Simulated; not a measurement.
Theory: DFT PBE, scalar-relativistic, plane waves, PAW. All cells share a 420 eV cutoff and Γ-centred k meshes spaced at most about 0.3 Å⁻¹ (about 0.25 or finer for metals, 2π included). Spin is collinear in cells that carry moments; the others ran without spin or lost their moments.

All energies are static (0 K, no zero-point motion).

Two forms of In₂WSe₃ were relaxed alike.

A. (parallel moments up to 0.9 μB)

```xyz
12
Lattice="7.6464 0.0000 0.0000 -3.8232 6.6220 0.0000 0.0000 0.0000 6.2325" Properties=species:S:1:pos:R:3 pbc="T T T"
In    0.0000    4.4146    0.0000
In    0.0000    4.4146    3.1162
In    3.8232    2.2073    3.1162
In    3.8232    2.2073    0.0000
Se    5.5762    0.0000    4.6744
Se   -1.0351    1.7929    1.5581
Se    2.0702    0.0000    1.5581
Se    2.7881    4.8291    1.5581
Se    1.0351    1.7929    4.6744
Se   -2.7881    4.8291    4.6744
W     0.0000    0.0000    0.0000
W     0.0000    0.0000    3.1162
```

B. (no moments)

```xyz
6
Lattice="6.5120 0.0000 0.0000 0.0000 3.5820 0.0000 -0.6877 0.0000 6.8556" Properties=species:S:1:pos:R:3 pbc="T T T"
In    4.1699    1.7910    3.5554
In    5.0947    0.0000    0.3915
W     2.8755    1.7910    1.0164
Se    2.0218    1.7910    5.5681
Se    1.2910    0.0000    1.7525
Se    5.6200    0.0000    4.8552
```

Task: Which form is favoured at zero pressure, and by what margin per atom?

Result: A is lower, by 55 meV/atom. A has In and W ordered on nickel arsenide sites, space group P6_3/mcm (No. 193), 26.3 Å³/atom and no gap on its mesh; B has space group Pm (No. 6), 26.7 Å³/atom and a gap of 0.21 eV. Counting Se atoms around In and W (those within 1.25 times the shortest such distance or 1.15 times the sum of covalent radii, 1.27 where that leaves under three; a plus sign parts nearer from farther groups; the shortest distance is added where it exceeds 1.18 times the sum of covalent radii; a slash parts the counts of unlike sites), A has In 6 from 3.2 Å, W 6 and B has In 1+1/2+1, W 3. Their magnetic states differ too, which can make part of the margin. Both come from invented guesses. The lowest form computed isn't among them: it has space group P-6m2 (No. 187), 27.1 Å³/atom and lies 102 meV/atom below the best shown.

These runs have no spin–orbit coupling, which can matter for W. Kohn–Sham gaps at this level usually fall short of measured ones. The magnetic state reached may not be the lowest. Cells relaxed within their symmetry can be saddle points. Some structure types and database cells were kept out of the candidates from the start, so a known form may be missing.
